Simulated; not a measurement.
input.yaml

```yaml
crystal:
  lattice:
    - [0.0, 3.5428592163, 3.5428592163]
    - [3.5428592163, 0.0, 3.5428592163]
    - [3.5428592163, 3.5428592163, 0.0]
  atoms:
    - { symbol: Sb, position: [0.125, 0.125, 0.125] }
    - { symbol: Sb, position: [0.875, 0.875, 0.875] }
hamiltonian:
  xc: lda
  pseudopotentials:
    kind: paw
    paw:
      Sb: "pseudopotentials/Sb.paw"
basis:
  ecutwfc: 420
  fft_grid_basis: typed
kpoints:
  mp_grid: { grid: [9, 9, 9], shift: [0, 0, 0] }
magnetization:
  spin_polarized: false
scf:
  occupations: { method: fermi_dirac, width: 0.1 }
  lower_state_search: "off"
output:
  stress: true
```

Terminal output

```
Warning: the record states the generating functional pbe (its physics header spells it `PBE`), which answers neither for hamiltonian.xc's functional nor for the lda family's — results may be inconsistent (PPs are generated against a specific XC)
Engine: dft, aarch64-unknown-linux-gnu
Pseudopotentials: kind: paw
Pseudopotential: Sb, paw, valence charge 15, recommended cutoff 420 eV (normal) 
Functional definition: SPW92
  exchange = slater_x
  correlation = pw_c
Crystal: 2 atoms, lattice volume = 88.939 Å³
Basis set: ecut = 420 eV, 1807 PW (Γ)
Bands: 19, of which v1, the nominal top of the filled ones, is band 15 counted from 1 (14 counted from 0)
Symmetry: 48 space group operations
Space group: Fd-3m (ITA 227), of the structure as read, at distance tolerance 4.5e-5 Å
k-points: 35 of 729
Non-local potential: Sb, projectors of the file, l = 0: 2, l = 1: 2, l = 2: 2, l = 3: 2
PAW form: soft (Blöchl's): semilocal exchange-correlation on the pseudo side does not see the compensation charge
PAW frozen core: Sb, regenerated for the run's functional, and the local potential with it (the file was generated under x = pbe(κ = 0.804, μ = 0.2195149727645171), c = pbe(β = 0.06672455060314922))
PAW one-centre angular grid: Sb, 590 points (default); XC on 64 Gauss nodes
Initial density: superposition of atomic densities (neutral atoms: chi_scale 0, normalization atom), corrected by the library's trained network
Initial wavefunctions: pseudopotential atomic-orbital guess
Functional: x = slater, c = lda
SCF iter   1: F=—  HF=-12670.721126 eV  |F-HF|=—  |Δ(HF+E_count)|=         —  Δρ=4.97e-3  dr2=8.93e-3  ethr=1.77e-3  ⟨swp⟩=6.1  Hψ=3417  notcnv=0
SCF iter   2: F=—  HF=-12670.715998 eV  |F-HF|=—  |Δ(HF+E_count)|=   5.13e-3  Δρ=1.13e-3  dr2=1.02e-3  ethr=2.98e-5  ⟨swp⟩=2.0  Hψ=1333  notcnv=0
SCF iter   3: F=—  HF=-12670.715376 eV  |F-HF|=—  |Δ(HF+E_count)|=   6.22e-4  Δρ=4.75e-4  dr2=1.02e-4  ethr=3.41e-6  ⟨swp⟩=2.0  Hψ=1197  notcnv=0
SCF iter   4: F=—  HF=-12670.715325 eV  |F-HF|=—  |Δ(HF+E_count)|=   5.13e-5  Δρ=9.08e-5  dr2=5.08e-6  ethr=3.40e-7  ⟨swp⟩=2.0  Hψ=1030  notcnv=0
SCF iter   5: F=—  HF=-12670.715322 eV  |F-HF|=—  |Δ(HF+E_count)|=   3.38e-6  Δρ=1.58e-5  dr2=2.12e-7  ethr=1.69e-8  ⟨swp⟩=2.7  Hψ=1224  notcnv=0
SCF iter   6: F=-12670.715322 eV  HF=-12670.715322 eV  |F-HF|=7.24e-10  |Δ(HF+E_count)|=   7.70e-8  Δρ=1.37e-6  dr2=2.17e-9  ethr=3.33e-10  ⟨swp⟩=4.9  Hψ=2118  notcnv=0
SCF 1 converged in 6 iterations: F = -12670.715322 eV  dr2 = 2.17e-9
SCF converged after 6 iterations
Free energy (F): -12670.715322 eV
Harris-Foulkes:  -12670.715322 eV  (|F-HF|=7.24e-10)
Internal energy: -12670.669322 eV  (E = F + TS)
E sigma→0 (E₀):  -12670.692322 eV
Entropy (-TS):   -0.046000 eV (-23.000 meV/atom)
Fermi energy:    5.040388 eV
--- Per-component energies (eV) ---
  E_band       = -475.959446
  E_kinetic    = 413.282723
  E_local      = -4015.025077  (includes V_loc(G=0)·N_el)
  E_nonlocal   = 730.974790
  E_hartree    = 1786.861567
  E_xc         = -273.574133
  E_vxc        = -191.753810  (∫ρ·V_xc dr)
  E_paw        = -8851.212071  (= ΣΔE_a)
  E_vpaw       = -987.160127  (= ΣTr[D̂ρ^β])
  E_aug_tail   = -0.000004  (compensation charges beyond the density's cutoff)
  E_ewald      = -2463.094764
  E_core_change = 1.117647  (= ΣΔE_core)
  E_smearing   = -0.046000  (= −TS)
  E_closure    = 0.000000  (closes the sum)
  Σ components = -12670.715322   (vs F -12670.715322, Δ=0.00e0)
--- Stress (GPa, compression-positive) ---
       -3.395763      -0.000000       0.000000
        0.000000      -3.395763      -0.000000
        0.000000      -0.000000      -3.395763
  P = ⅓ Tr σ = -3.3958 GPa (-33.958 kbar)
```

Launched by

```sh
dft run input.yaml --threads 2 --pin off --max-ram 5120MiB --backend cpu --events-out ev --progress --plain --runs-dir out
```

On 2 threads of Arm Neoverse V2 (shared host) this took about 1.3 s of wall time and 2.5 s of CPU time.
